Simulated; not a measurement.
In2AsN (ordering on zincblende): the band gap by level of theory

All numbers come from an electronic-structure code. The calculation is non-magnetic, and the structure need not be a phase that has been made.

Structure: In2AsN, ordered on the zincblende lattice (R3m) with 4 atoms a cell, at its r2SCAN minimum. The symmetry is R3m (No. 160, trigonal); a = 3.886 Å, c = 19.727 Å in the conventional setting, 21.50 Å³ an atom. N is surrounded by 4 In at 2.16–2.31 Å; As is surrounded by 4 In at 2.55–2.65 Å; In is surrounded by 3 N at 2.31 Å and 1 As at 2.65 Å; In is surrounded by 1 N at 2.16 Å and 3 As at 2.55 Å.

```yaml
crystal:
  lattice:
    - [1.94318, 1.12189, 6.57573]
    - [-1.94318, 1.12189, 6.57573]
    - [0.00000, -2.24379, 6.57573]
  atoms:
    - { symbol: N, position: [0.99961, 0.99961, 0.99961] }
    - { symbol: As, position: [0.50351, 0.50351, 0.50351] }
    - { symbol: In, position: [0.63760, 0.63760, 0.63760] }
    - { symbol: In, position: [0.10928, 0.10928, 0.10928] }
```

Relaxed lattice by functional, symmetry kept:
```tsv
functional	k mesh	a (Å)	c (Å)	volume (Å³/atom)
PBE	8×8×8	3.929	19.982	22.26
r2SCAN	8×8×8	3.886	19.727	21.50
```

On this one geometry the levels give:

| level | k mesh | gap (eV) | kind | edges | least direct gap (eV) |
| --- | --- | --- | --- | --- | --- |
| PBE | 8×8×8 | none (overlap 0.43) | – | – | – |
| PBE+SOC | 8×8×8 | none (overlap 0.29) | – | – | – |
| r2SCAN | 8×8×8 | none (overlap 0.42) | – | – | – |

All runs use a smearing of 0.02 eV.
Wave cutoffs: 420 eV, 500 eV (r2SCAN).
Points off the special ones are mesh points or PBE's searched band edges, reused at the other levels.

r2SCAN gives no gap: the lowest nominally empty band dips 0.42 eV below the top of the last filled one (its bottom at L–Γ (0.70 of the way from L), the top at Γ), so the cell is a metal or semimetal at this level. PBE+SOC gives no gap: the lowest nominally empty band dips 0.29 eV below the top of the last filled one (its bottom at L–Γ (0.70 of the way from L), the top at Γ), so the cell is a metal or semimetal at this level.

No level opens a gap, but no hybrid is among them, and semilocal functionals can close a real gap.

Only the levels marked +SOC include spin-orbit coupling.

Cost: 5 timed runs behind this (inputs of 4 atoms) took 28 s to 3.3 min of wall time each (median 2 min), on 2 threads of Arm Neoverse N1. Among them: PBE band structure, 28 s; r2SCAN single point, 46 s; PBE relaxation, 2.4 min; r2SCAN relaxation, 3.3 min. Launch command: `dft run input.yaml --threads 2 --pin off --max-ram 2211MiB --backend cpu --events-out ev --progress --plain --runs-dir out`. This isn't a like-for-like benchmark. The hosts were shared, and the program was a development build.
